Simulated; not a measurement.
All numbers below come from DFT PBE, scalar-relativistic, plane waves, PAW. All cells share a 420 eV cutoff and Γ-centred k meshes spaced at most about 0.3 Å⁻¹ (about 0.25 or finer for metals, 2π included). No spin polarisation.

These are static total energies at zero pressure.

Compare these two cells of LaY4F, each relaxed at this level.

1.

```yaml
crystal:
  lattice:
    - [6.79364, 0.00000, 0.00000]
    - [0.00000, 6.79364, 0.00000]
    - [0.00000, 0.00000, 4.97654]
  atoms:
    - { symbol: La, position: [0.50000, 0.50000, 0.50000] }
    - { symbol: Y, position: [0.24186, 0.24186, 0.00000] }
    - { symbol: Y, position: [0.75814, 0.75814, 0.00000] }
    - { symbol: Y, position: [0.75814, 0.24186, 0.00000] }
    - { symbol: Y, position: [0.24186, 0.75814, 0.00000] }
    - { symbol: F, position: [0.50000, 0.50000, 0.00000] }
```

2.

```yaml
crystal:
  lattice:
    - [4.99728, 0.00000, 0.00000]
    - [0.00000, 4.99728, 0.00000]
    - [0.00000, 0.00000, 7.31711]
  atoms:
    - { symbol: La, position: [0.00000, 0.00000, 0.00000] }
    - { symbol: Y, position: [0.50000, 0.00000, 0.73272] }
    - { symbol: Y, position: [0.00000, 0.50000, 0.26728] }
    - { symbol: Y, position: [0.50000, 0.00000, 0.26728] }
    - { symbol: Y, position: [0.00000, 0.50000, 0.73272] }
    - { symbol: F, position: [0.50000, 0.50000, 0.50000] }
```

Task: Which form is favoured at zero pressure, and by what margin per atom?

Result: Cell 2 is lower, by 226 meV/atom. Cell 1 has space group P4/mmm (No. 123), 38.3 Å³/atom and no gap on its mesh; cell 2 has space group P4/mmm (No. 123), 30.5 Å³/atom and no gap. Counting La or Y atoms around F (for each partner element, those within 1.25 times its shortest distance or 1.15 times the sum of covalent radii, where it is the nearest in units of that sum or under 1.3; the shortest distance is added where it exceeds 1.18 times the sum of covalent radii), cell 1 has F 6 and cell 2 has F 8 from 3.0 Å. The denser one is the lower, and pressure would at first widen the difference. In cell 1, around La lie 2 F at 2.49 Å and 8 Y at 3.51 Å; Y has 1 F at 2.48 Å, 2 Y at 3.29 Å, 2 Y at 3.51 Å and 2 La at 3.51 Å; F is surrounded by 4 Y at 2.48 Å and 2 La at 2.49 Å. In cell 2, La has 8 Y at 3.17 Å; Y has 2 F at 3.02 Å, 2 La at 3.17 Å, 5 Y at 3.41–3.53 Å and 1 Y at 3.91 Å; around F lie 8 Y at 3.02 Å. Both come from invented guesses. The lowest form computed isn't among them: it has space group P-6m2 (No. 187), 30.9 Å³/atom and lies 227 meV/atom below the best shown.

Cells relaxed within their symmetry can be saddle points. Some types were kept out of the candidates beforehand, so the set may lack a known form.
